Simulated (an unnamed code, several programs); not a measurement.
TlI in the zincblende structure, relaxed with PBE in the unnamed code (plane waves, PAW): it is cubic, F-43m (No. 216); a = 7.937 Å in the conventional setting, 62.49 Å³ an atom. Around Tl lie 4 I at 3.44 Å; around I lie 4 Tl at 3.44 Å. The cell was then scaled with its shape and fractional coordinates held. These are computed values for a spin-unpolarised cell that may be hypothetical; none is a measurement.

```tsv
V (Å³/atom)	E (meV/atom)
58.743	8.33
62.492	0.00
64.367	1.06
66.242	4.88
```

Problem. Pass a cubic E = c₀ + c₁u + c₂u² + c₃u³, with u = V − 62.961 Å³, through these points.

Solution. c₀ = -0.02, c₁ = +0.164, c₂ = 0.451, c₃ = -0.0137 (meV and Å³).

Problem. Where is the minimum, and what bulk modulus follows?

Solution. dE/du = 0 at u = -0.181, so V₀ = 62.78 Å³. B = V₀ d²E/dV² = 62.78 × (2c₂ + 6c₃u) = 62.78 × 0.916 = 58 meV/Å³, and 1 meV/Å³ is 0.16022 GPa: 9 GPa. A third-order Birch-Murnaghan fit to all five points gives 62.77 Å³ and 9 GPa.

Problem. Predict the energy and the pressure at the withheld volume, 60.618 Å³.

Solution. With u = -2.343: E ≈ 2.25 meV and P = −dE/dV ≈ +0.35 GPa. The run gives 2.22 meV and, from its stress, +0.35 GPa.

Cost: 5 of the runs behind this (PBE single point; inputs of 2 atoms) took 1.8 to 1.9 s of wall time each (median 1.8 s), on 2 threads of Arm Neoverse V1. Launch command: `dft run input.yaml --threads 2 --pin off --max-ram 2764MiB --backend cpu --events-out ev --progress --plain --runs-dir out`. The hosts were shared, and the unnamed code was a development build.
